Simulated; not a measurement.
## From Mg3SiN to Mg3GeN

These are results of DFT PBE, scalar-relativistic, plane waves, PAW, not measurements. All cells share a 420 eV cutoff and Γ-centred k meshes spaced at most about 0.3 Å⁻¹ (about 0.25 or finer for metals, 2π included). No spin polarisation.

Energies over the elements count from the elements' standard structures at the same level (N₂ as a molecule), with no fitted energy shifts.

Mg3SiN in the antiperovskite type (Pm-3m (No. 221); invented) has a = 4.251 Å, 15.36 Å³/atom, shortest distance 2.13 Å (Mg–N), formation energy -0.33 eV/atom, no gap on its mesh:

```cif
data_structure
_symmetry_space_group_name_H-M 'Pm-3m'
_symmetry_Int_Tables_number 221
_cell_length_a 4.2510
_cell_length_b 4.2510
_cell_length_c 4.2510
_cell_angle_alpha 90.000
_cell_angle_beta 90.000
_cell_angle_gamma 90.000
_cell_volume 76.82
loop_
_atom_site_label
_atom_site_type_symbol
_atom_site_symmetry_multiplicity
_atom_site_Wyckoff_symbol
_atom_site_fract_x
_atom_site_fract_y
_atom_site_fract_z
_atom_site_occupancy
Mg1 Mg 3 c 0.50000 0.00000 0.50000 1
Si1 Si 1 a 0.00000 0.00000 0.00000 1
N1 N 1 b 0.50000 0.50000 0.50000 1
```

Q: Predict cell, gap and energy of Mg3GeN in the same type.

A: Mg3GeN (invented) has a = 4.276 Å, 15.64 Å³/atom, shortest distance 2.14 Å (Mg–N), formation energy -0.42 eV/atom, no gap on its mesh. The volume per atom changes by +1.8 % and the formation energy by -0.09 eV/atom (from unrounded values). The covalent radius goes from 1.11 Å (Si) to 1.20 Å (Ge), a change of +0.09 Å, and the nearest contact of that site goes from 3.01 Å (Si–Mg) to 3.02 Å (Ge–Mg); the electronegativity goes from 1.90 to 2.01.

```cif
data_structure
_symmetry_space_group_name_H-M 'P 1'
_symmetry_Int_Tables_number 1
_cell_length_a 4.2764
_cell_length_b 4.2764
_cell_length_c 4.2764
_cell_angle_alpha 90.000
_cell_angle_beta 90.000
_cell_angle_gamma 90.000
_cell_volume 78.21
loop_
_atom_site_label
_atom_site_type_symbol
_atom_site_fract_x
_atom_site_fract_y
_atom_site_fract_z
_atom_site_occupancy
Mg1 Mg 0.50000 0.00000 0.00000 1
Mg2 Mg 0.00000 0.50000 0.00000 1
Mg3 Mg 0.00000 0.00000 0.50000 1
Ge1 Ge 0.50000 0.50000 0.50000 1
N1 N 0.00000 0.00000 0.00000 1
```

A negative formation energy doesn't yet make a cell stable against other compositions.

Replacing Si with Ge barely expands the lattice, and the contact to Mg grows far less than the covalent radii would suggest. The rigid, strongly ionic Mg–N framework probably sets the cell edge, while the group 14 atom sits in a roomy cage of Mg neighbours. The missing gap follows from electron counting: three Mg²⁺ and one N³⁻ leave only three electrons for Si or Ge, one short of the closed-shell 4− anion. The upper valence band, largely p-like on that atom, therefore keeps a hole, and isovalent substitution cannot remove it; a group 15 element on the site would.

The more negative formation energy of the Ge compound fits its slightly higher electronegativity and a better filling of the cage. However, elemental Ge is also more weakly bound than elemental Si, so less energy is spent in breaking up the reference, and the total energies do not separate these contributions. The partly filled p band could also favour a distortion or bonding between group 14 atoms, which these ideal cubic cells do not test.
